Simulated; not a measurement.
**Polymorphs of TiAsSe3**

These are results of an electronic-structure code, DFT PBE, scalar-relativistic, plane waves, PAW, not measurements. Settings: cutoff 420 eV, Γ-centred meshes spaced at most about 0.3 Å⁻¹, and about 0.25 Å⁻¹ or finer for metals (2π included), Gaussian smearing. Spin is collinear in cells that carry moments; the others ran without spin or lost their moments.

Energies over the elements count from the elements' standard structures at the same level, with no fitted energy shifts.

All energies are static (0 K, no zero-point motion). Only the structures computed here compete, so a lower one can exist. In R32 an odd number of electrons in the primitive cell allows no gap without spin; a larger cell or a magnetic state could open one. The reference forms of As and Se are held partly by dispersion forces, which this level lacks. Another magnetic order may lie lower.

Invented guesses were relaxed alike, and ends that match in structure, energy and magnetic state were merged. ΔE counts from the first row. Coordination counts As or Se atoms around Ti (for each partner element, those within 1.25 times its shortest distance or 1.15 times the sum of covalent radii, where it is the nearest in units of that sum or under 1.3; the shortest distance is added where it exceeds 1.18 times the sum of covalent radii). The ends were matched against large subsets of the Crystallography Open Database and the Materials Project, so a missing match doesn't prove that a structure is unreported.

| # | reached from | type and space group | atoms | Å³/atom | coordination | ΔE (meV/atom) | gap on mesh (eV) | moments | in databases |
| --- | --- | --- | --- | --- | --- | --- | --- | --- | --- |
| 1 | RbNO3 type (R32) | R32 (No. 155) | 5 | 26.9 | Ti 3 | 0 | 0.00 | none | no match |
| 2 | Ca3GeO type (Pm-3m) | cubic perovskite, Pm-3m (No. 221) | 5 | 23.7 | Ti 6 | 95 | 0.00 | none | no match |
| 3 | Er3AlC type (Pm-3m) | cubic perovskite, Pm-3m (No. 221) | 5 | 24.8 | Ti 12 from 3.5 Å | 473 | 0.00 | parallel, 1.8 μB, with smaller opposite ones on Se | no match |

The lowest: Space group R32 (No. 155), trigonal, a = 6.650 Å, c = 10.543 Å. Ti is surrounded by 3 Se at 2.39 Å; around As lie 6 Se at 2.77 Å; around Se lie 1 Ti at 2.39 Å and 2 As at 2.77 Å. Its energy over the elements is −0.08 eV/atom. Whether it is stable depends on the other phases of the system, which aren't compared here. An observed structure of this formula, if there is one, may be missing.

```cif
data_structure
_symmetry_space_group_name_H-M 'R32:H'
_symmetry_Int_Tables_number 155
_cell_length_a 6.6500
_cell_length_b 6.6500
_cell_length_c 10.5427
_cell_angle_alpha 90.000
_cell_angle_beta 90.000
_cell_angle_gamma 120.000
_cell_volume 403.76
loop_
_atom_site_label
_atom_site_type_symbol
_atom_site_symmetry_multiplicity
_atom_site_Wyckoff_symbol
_atom_site_fract_x
_atom_site_fract_y
_atom_site_fract_z
_atom_site_occupancy
Ti1 Ti 3 a 0.00000 0.00000 0.00000 1
As1 As 3 b 0.33333 0.66667 0.16667 1
Se1 Se 9 d 0.00000 0.64073 0.00000 1
```

The second: Space group Pm-3m (No. 221), cubic, a = 4.914 Å. Ti is surrounded by 6 Se at 2.46 Å; around As lie 12 Se at 3.47 Å (long against covalent radii, as for large ions); around Se lie 2 Ti at 2.46 Å, 4 As at 3.47 Å and 8 Se at 3.47 Å. Counting As or Se atoms around Ti, the first has Ti 3 and the second has Ti 6. Cells relaxed within their symmetry can be saddle points. Some types were kept out of the candidates beforehand, so the set may lack a known form.
